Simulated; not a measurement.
**As$_{5}$Ru$_{2}$: settings compared**

The command:

```bash
dft run input.yaml --threads 1 --pin off --max-ram 2560MiB --backend cpu --events-out ev --progress --plain --runs-dir out
```

The input file (plane waves):

```yaml
crystal:
  lattice:
    - [0.002927, -3.429259, 5.0434]
    - [2.710794, -1.897792, -4.983697]
    - [3.884151, 1.980496, 5.043871]
  atoms:
    - { symbol: Ru, position: [0.004536, 0.006794, 0.981979] }
    - { symbol: Ru, position: [0.4518, 0.45383, 0.507037] }
    - { symbol: As, position: [0.407445, 0.887729, 0.700115] }
    - { symbol: As, position: [0.104554, 0.29793, 0.756491] }
    - { symbol: As, position: [0.734882, 0.530193, 0.731856] }
    - { symbol: As, position: [0.554213, 0.137056, 0.254537] }
    - { symbol: As, position: [0.932723, 0.786619, 0.241624] }
kpoints:
  mp_grid: { grid: [4, 4, 3], shift: [0.5, 0.0, 0.0] }
magnetization:
  spin_polarized: false
scf:
  occupations: { method: fermi_dirac }
hamiltonian:
  pseudopotentials: { kind: paw }
  xc: r2scan
basis:
  ecutwfc: 500
output:
  forces: true
  stress: true
  eigenvalues: true
```

Origin of the cell: a cell with a point defect, so it need not be a known compound.

The smearing width isn't typed, so it takes its default of 0.1 eV.

Output of this run (shortened):

```
SCF iter   1: F=—  HF=-36098.417606 eV  Δρ=8.22e-3  dr2=9.28e-2  dr2_τ=5.26e-2  defer=2
SCF iter   2: F=—  HF=-36098.443610 eV  Δρ=4.39e-3  dr2=4.08e-2  dr2_τ=4.00e-3  defer=16
SCF iter   3: F=—  HF=-36098.429737 eV  Δρ=9.34e-4  dr2=1.78e-3  dr2_τ=2.55e-4  defer=16
SCF iter   4: F=—  HF=-36098.430086 eV  Δρ=3.15e-4  dr2=2.01e-4  dr2_τ=1.22e-5  defer=16
SCF iter   5: F=—  HF=-36098.430145 eV  Δρ=1.01e-4  dr2=2.51e-5  dr2_τ=1.70e-6  defer=16
SCF iter   6: F=—  HF=-36098.430058 eV  Δρ=3.19e-5  dr2=2.35e-6  dr2_τ=1.86e-7  defer=16
SCF iter   7: F=—  HF=-36098.430059 eV  Δρ=1.03e-5  dr2=2.19e-7  dr2_τ=1.30e-8  defer=16
SCF iter   8: F=-36098.430059 eV  HF=-36098.430059 eV  Δρ=3.56e-6  dr2=3.42e-8  dr2_τ=2.01e-9
SCF 1 converged in 8 iterations: F = -36098.430059 eV  dr2 = 3.42e-8
SCF converged after 8 iterations
Free energy (F): -36098.430059 eV
Harris-Foulkes:  -36098.430059 eV  (|F-HF|=7.28e-10)
Internal energy: -36098.224799 eV  (E = F + TS)
E sigma→0 (E₀):  -36098.327429 eV
Entropy (-TS):   -0.205260 eV (-29.323 meV/atom)
Fermi energy:    8.418917 eV
--- Per-component energies (eV) ---
  E_band       = -1946.648574
  E_kinetic    = 1537.620507
  E_local      = -14753.885721  (includes V_loc(G=0)·N_el)
  E_nonlocal   = -2658.835444
  E_hartree    = 7084.997717
  E_xc         = -731.196324
  E_vxc        = -945.651312  (∫ρ·V_xc dr)
  E_paw        = -16196.791440  (= ΣΔE_a)
  E_vpaw       = 643.594925  (= ΣTr[D̂ρ^β])
  E_aug_tail   = 0.000152  (compensation charges beyond the density's cutoff)
  E_vtau       = 60.506333  (kinetic-family band-sum trace: ∫τ·v_τ [+ j·A + Jᵃ·Aᵃ] dr)
  E_ewald      = -10372.225297
  E_core_change = -7.908950  (= ΣΔE_core)
  E_smearing   = -0.205260  (= −TS)
  Σ components = -36098.430059   (vs F -36098.430059, Δ=0.00e0)
--- Forces (eV/Å), atoms counted from 1 ---
  atom   1  Ru    -1.666711     1.606657    -0.630567
  atom   2  Ru     5.549558    -4.826019    -2.726692
  atom   3  As     0.953766     0.512129    -1.133302
  atom   4  As     1.434324     5.080551     1.374202
  atom   5  As     0.887705    -0.623953     0.160523
  atom   6  As    -6.886309    -1.203068     3.263952
  atom   7  As    -0.272368    -0.546283    -0.308088
  max |Σ_I F_I| component: 3.55e-5 eV/Å
--- Stress (GPa, compression-positive) ---
        3.638452       4.300065      -4.369975
        4.300065       0.733693       2.585522
       -4.369976       2.585522      -5.374963
  P = ⅓ Tr σ = -0.3343 GPa (-3.343 kbar)
```

The same input was run again with these changes:

1. `scf.occupations.width` default → 0.01
2. `kpoints.mp_grid.grid` [4, 4, 3] → [6, 6, 4]
3. `scf.occupations.method` fermi_dirac → gaussian; `scf.occupations.width` default → 0.01; `scf.algorithm` default → density_mixing; `kpoints.mp_grid.shift` [0.5, 0.0, 0.0] → [0.5, 0.5, 0.5]
4. `basis.ecutwfc` 500 → "200 eV"; `basis.xc_grid` default → 4

| run | end | SCF iterations | P (GPa) | max force component (eV/Å) | moment (μB) | ΔE(σ→0) (meV/atom) |
| --- | --- | --- | --- | --- | --- | --- |
| base | converged | 8 | -0.33 | 6.886 | – | 0 |
| 1 | converged | 9 | -0.46 | 6.891 | – | 0.24 |
| 2 | converged | 8 | -0.35 | 6.887 | – | -0.62 |
| 3 | converged | 10 | -0.43 | 6.846 | – | 0.63 |
| 4 | converged | 10 | -0.68 | 7.181 | – | 6256.37 |

Energies are compared only where functional, datasets, charge and starting cell are the same.

Not properties of the system: run 4 (too coarse or loose: `basis.ecutwfc` = "200 eV").

Caveats of the base run: no moments, though an odd count or open d shells may carry them; the given cell is far from equilibrium, with atoms too close or a volume far off; the k mesh is coarse if the cell is a metal.

Run 4: the cutoff lies below the datasets' advice.

The base run took 120 s on 1 thread of Arm Neoverse N1, with other jobs on the host, peak memory 0.95 GiB, from the program's own first density.
